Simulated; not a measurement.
# PtSb in the zincblende structure

Level of theory: DFT, r²SCAN, scalar-relativistic, no spin polarisation; plane waves to 500 eV with PAW datasets, Γ-centred 10×10×10 mesh, 0.05 eV Gaussian smearing. The datasets are the program's generated set soft_2.

```
CELL_PARAMETERS angstrom
0.00000 2.97448 2.97448
2.97448 0.00000 2.97448
2.97448 2.97448 0.00000
ATOMIC_POSITIONS crystal
Pt 0.00000 0.00000 0.00000
Sb 0.25000 0.25000 0.25000
```

The start was a prototype's sites filled with these elements. The Crystallography Open Database lists the compound in space group P63/mmc, so this is a trial structure.

Cell and atoms are those of this level's equilibrium.

Path: Γ–X–U | K–Γ–L–W–X, with Γ = (0.000, 0.000, 0.000), X = (-0.500, -0.500, 0.000), U = (-0.375, -0.375, 0.250), K = (-0.375, 0.000, 0.375), L = (0.000, 0.000, 0.500), W = (-0.500, -0.250, 0.250) in reciprocal vectors of the calculation's cell.

Q: Is it a metal or an insulator, and if it has a gap, where are the band edges on this path?

A: A metal: bands cross the Fermi level.

Bands as a text map, energy in eV from the Fermi level (dashes), each leg drawn with the same width:
```
  2.86 |  *                *       *                    
  2.57 |                         *  *                   
  2.29 |  *               *  *                          
  2.00 |                             ****               
  1.71 |   *                *           **              
  1.43 |                 *               **             
  1.14 |   *                      *                     
  0.86 |    *               *              *            
  0.57 |                *  *              * *           
  0.29 |              **                                
  0.00 |----**-------*-------------*---------*----------
 -0.29 |           **     **               *  ******    
 -0.57 |      *****                                 ****
 -0.86 |         ***                        *       **  
 -1.14 |     *      **** *          *              *    
 -1.43 |                * *                  *   **     
 -1.71 |                 *                    * *       
 -2.00 |      *         *                    ****       
 -2.29 |             ***             *      *    **     
 -2.57 |          ***                 *  ***       *    
 -2.86 |       ****                    **     **********
 -3.14 |************************************************
 -3.43 |  ****       ********              ***          
 -3.71 |       ****                                *****
 -4.00 |     **    *****                    *********   
 -4.29 |    *           **                **      *     
 -4.57 |   *             ****      ********      *      
 -4.86 |***                 *******        ******       
        Γ      X      UK       Γ       L       W       X
```

The calculation's cell holds 33 valence electrons, an odd number. Without magnetic order each band takes two, so one stays part-filled and the crystal must be a metal. (Only strong correlation, outside this picture, could make a Mott insulator of it.)

Run time: 31 s on 2 threads of Arm Neoverse V2 (shared host), peak memory 0.52 GiB.

Spin–orbit coupling, which matters for such heavy elements, is left out. Spin polarisation wasn't tried.
